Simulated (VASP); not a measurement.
Write the native input for VASP 6.6.1 that does the following.

```
Task                   : band structure
Functional             : PBEsol
Potentials or basis    : VASP PAW PBE potentials, release 64 (Ga_d, F)
Cutoff                 : 520 eV
k mesh                 : 9 × 9 × 9
Occupations            : fermi-dirac, width 0.05 eV
Spin                   : no spin polarisation
Further INCAR settings : ALGO = Normal; EDIFF = 1e-06; NBANDS = 17
```

The structure of GaF lies in POSCAR:

```
GaF
1.0
    0.0000000000      2.5769602800      2.5769602800
    2.5769602800      0.0000000000      2.5769602800
    2.5769602800      2.5769602800      0.0000000000
Ga F
1 1
Direct
    0.2500000000      0.2500000000      0.2500000000
    0.0000000000      0.0000000000      0.0000000000
```

The cell was built by a generator and needn't be a form met in nature.

The input as run:

INCAR

```
SYSTEM = GaF
PREC = Accurate
ENCUT = 520
EDIFF = 1E-6
ISMEAR = -1
SIGMA = 0.05
LREAL = .False.
LASPH = .True.
NELM = 80
ALGO = Normal
ISIF = 2
LWAVE = .False.
LCHARG = .False.
GGA = PS
NBANDS = 17
```

KPOINTS

```
Automatic mesh
0
Gamma
  9 9 9
  0 0 0
```

KPOINTS_OPT

```
path GXWKGLUWLK,UX
20
line-mode
reciprocal
 0.0000000000  0.0000000000  0.0000000000  G
 0.5000000000  0.0000000000  0.5000000000  X

 0.5000000000  0.0000000000  0.5000000000  X
 0.5000000000  0.2500000000  0.7500000000  W

 0.5000000000  0.2500000000  0.7500000000  W
 0.3750000000  0.3750000000  0.7500000000  K

 0.3750000000  0.3750000000  0.7500000000  K
 0.0000000000  0.0000000000  0.0000000000  G

 0.0000000000  0.0000000000  0.0000000000  G
 0.5000000000  0.5000000000  0.5000000000  L

 0.5000000000  0.5000000000  0.5000000000  L
 0.6250000000  0.2500000000  0.6250000000  U

 0.6250000000  0.2500000000  0.6250000000  U
 0.5000000000  0.2500000000  0.7500000000  W

 0.5000000000  0.2500000000  0.7500000000  W
 0.5000000000  0.5000000000  0.5000000000  L

 0.5000000000  0.5000000000  0.5000000000  L
 0.3750000000  0.3750000000  0.7500000000  K

 0.6250000000  0.2500000000  0.6250000000  U
 0.5000000000  0.0000000000  0.5000000000  X
```

Potentials or basis: VASP PAW PBE potentials, release 64 (Ga_d, F).

Launch:

```console
$ cat potpaw_PBE.64/Ga_d/POTCAR potpaw_PBE.64/F/POTCAR > POTCAR
$ mpirun -np 1 vasp_std > vasp.out
```

Results of the run:

```
Pressure                : 10.8 GPa
Band gap on the k mesh  : 0.92 eV, direct
Band gap along the path : 0.69 eV, direct
```

Caveat: the PAW data sets were made with another functional, which shifts forces and pressure a little; the mesh misses the band edges, which the band path finds closer together.

Wall time 33 s on 1 thread of Intel(R) Xeon(R) 6975P-C (Granite Rapids), with other jobs on the host, peak memory 0.18 GiB.
